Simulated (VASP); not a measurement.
# Settings for KZnF₃: band structure

KZnF₃, Pm-3m (no. 221), 5 atoms in the cell. PBE; PAW potentials Zn, K_sv, F (PBE set). VASP 6.6.1.

Wanted: band energies at the path's corners within 0.006 eV; gap on the path within 0.003 eV.

What the run is for: bands; Route: KPOINTS_OPT.

Band energies at the path's corners: the two highest filled and two next bands alone, counted from the valence top.

POSCAR:
```
KZnF3
1.0
    4.0500000000      0.0000000000      0.0000000000
    0.0000000000      4.0500000000      0.0000000000
    0.0000000000      0.0000000000      4.0500000000
Zn K F
1 1 3
Direct
    0.5000000000      0.5000000000      0.5000000000
    0.0000000000      0.0000000000      0.0000000000
    0.5000000000      0.0000000000      0.5000000000
    0.0000000000      0.5000000000      0.5000000000
    0.5000000000      0.5000000000      0.0000000000
```

The series start from Plane-wave cutoff (eV): 460; k-point mesh: 5 × 5 × 5; k points a path segment: 12; Bands in all (NBANDS): 36; Aspherical gradient terms in the spheres (LASPH): yes; Electronic threshold (eV): 1e-6. Each series keeps the choices made before it, and each single choice may use up half of a tolerance.

## Plane-wave cutoff (eV)

| Plane-wave cutoff (eV) | Band energies at the path's corners, largest deviation (eV) | Gap on the path (eV) |
|---|---|---|
| 320 | 0.0964 | 3.8398 |
| 400 | 0.0179 | 3.8061 |
| 460 | 0.0023 | 3.7957 |
| 520 | 0.0032 | 3.7927 |
| 640 (reference) | 0.0000 | 3.7950 |

Chosen: 640; the next looser run is off by more than half of the tolerance, so convergence isn't shown beyond this value.

## k-point mesh

| k-point mesh | Band energies at the path's corners, largest deviation (eV) | Gap on the path (eV) |
|---|---|---|
| 2 × 2 × 2 | 0.0138 | 3.8004 |
| 3 × 3 × 3 | 0.0004 | 3.7948 |
| 4 × 4 × 4 | 0.0001 | 3.7949 |
| 5 × 5 × 5 | 0.0001 | 3.7950 |
| 6 × 6 × 6 | 0.0000 | 3.7950 |
| 7 × 7 × 7 | 0.0000 | 3.7950 |
| 9 × 9 × 9 (reference) | 0.0000 | 3.7950 |

Chosen: 3 × 3 × 3, the loosest value from which every tighter one stays within half of the tolerance.

## k points a path segment

| k points a path segment | Band energies at the path's corners, largest deviation (eV) | Gap on the path (eV) |
|---|---|---|
| 5 | 0.0000 | 3.7948 |
| 8 | 0.0000 | 3.7948 |
| 12 | 0.0000 | 3.7948 |
| 20 | 0.0000 | 3.7948 |
| 32 (reference) | 0.0000 | 3.7948 |

Chosen: 5.

## Bands in all (NBANDS)

| Bands in all (NBANDS) | Band energies at the path's corners, largest deviation (eV) | Gap on the path (eV) | Time (s) |
|---|---|---|---|
| 23 | 0.0262 | 3.7949 | 24 |
| 24 | 0.0106 | 3.7948 | 25 |
| 25 | 0.0013 | 3.7946 | 24 |
| 27 | 0.0004 | 3.7946 | 25 |
| 36 | 0.0001 | 3.7948 | 29 |
| 46 (reference) | 0.0000 | 3.7949 | 36 |

Chosen: 25.

## Aspherical gradient terms in the spheres (LASPH)

| Aspherical gradient terms in the spheres (LASPH) | Band energies at the path's corners, largest deviation (eV) | Gap on the path (eV) | Time (s) |
|---|---|---|---|
| yes | 0.0000 | 3.7946 | 24 |
| no | 0.0064 | 3.7968 | 20 |

Chosen: yes; no other choice that stays within half of the tolerance saves 30 % of the time.

## Electronic threshold (eV)

| Electronic threshold (eV) | Band energies at the path's corners, largest deviation (eV) | Gap on the path (eV) |
|---|---|---|
| 0.001 | 0.0103 | 3.7978 |
| 0.0001 | 0.0048 | 3.7916 |
| 1e-5 | 0.0057 | 3.7944 |
| 1e-6 | 0.0009 | 3.7946 |
| 1e-7 (reference) | 0.0000 | 3.7949 |

Chosen: 1e-6.

## All choices together

| Input | Band energies at the path's corners, largest deviation (eV) | Gap on the path (eV) |
|---|---|---|
| the program's defaults (naive) | 0.0210 | 3.8091 |
| chosen settings | 0.0013 | 3.7946 |
| reference settings throughout | 0.0000 | 3.7949 |

The chosen settings stay within the tolerance of the reference run, but the reference itself isn't shown to be converged in: Plane-wave cutoff (eV).

## The input

INCAR:
```
SYSTEM = KZnF3
  GGA = PE
  ISMEAR = 0
  SIGMA = 0.03
  LWAVE = .False.
  LCHARG = .False.
  NBANDS = 25
  PREC = Accurate
  LASPH = .True.
  LREAL = .False.
  ALGO = Normal
  EDIFF = 1E-6
  NELM = 120
  GGA_COMPAT = .False.
  ENCUT = 640
  EFERMI = MIDGAP
```

KPOINTS:
```
Automatic mesh
0
Gamma
  3 3 3
  0 0 0
```

KPOINTS_OPT:
```
path GXMGRX,MR
5
line-mode
reciprocal
 0.0000000000  0.0000000000  0.0000000000  G
 0.0000000000  0.5000000000  0.0000000000  X

 0.0000000000  0.5000000000  0.0000000000  X
 0.5000000000  0.5000000000  0.0000000000  M

 0.5000000000  0.5000000000  0.0000000000  M
 0.0000000000  0.0000000000  0.0000000000  G

 0.0000000000  0.0000000000  0.0000000000  G
 0.5000000000  0.5000000000  0.5000000000  R

 0.5000000000  0.5000000000  0.5000000000  R
 0.0000000000  0.5000000000  0.0000000000  X

 0.5000000000  0.5000000000  0.0000000000  M
 0.5000000000  0.5000000000  0.5000000000  R
```

Commands:
```
cat potpaw_PBE.64/Zn/POTCAR potpaw_PBE.64/K_sv/POTCAR potpaw_PBE.64/F/POTCAR > POTCAR
mpirun -np 1 vasp_std > vasp.out
```

Limits: PBE gaps are mostly well below measured ones; 5 points a segment give these numbers, but are too few to draw the bands.

The chosen input took VASP 6.6.1 24 s on 1 core (AMD EPYC 9R45 (Zen 5)), a shared host.

## An input that fails: smearing far too wide

It runs to its end, but against the unchanged starting input it is off by 0.3465 eV in the band energies at the path's corners, 0.1842 eV in the gap on the path.

Changes against the starting input:
```
- ISMEAR = 0
- SIGMA = 0.03
- NELM = 120
+ ISMEAR = 1
+ SIGMA = 2.0
+ NELM = 95
```
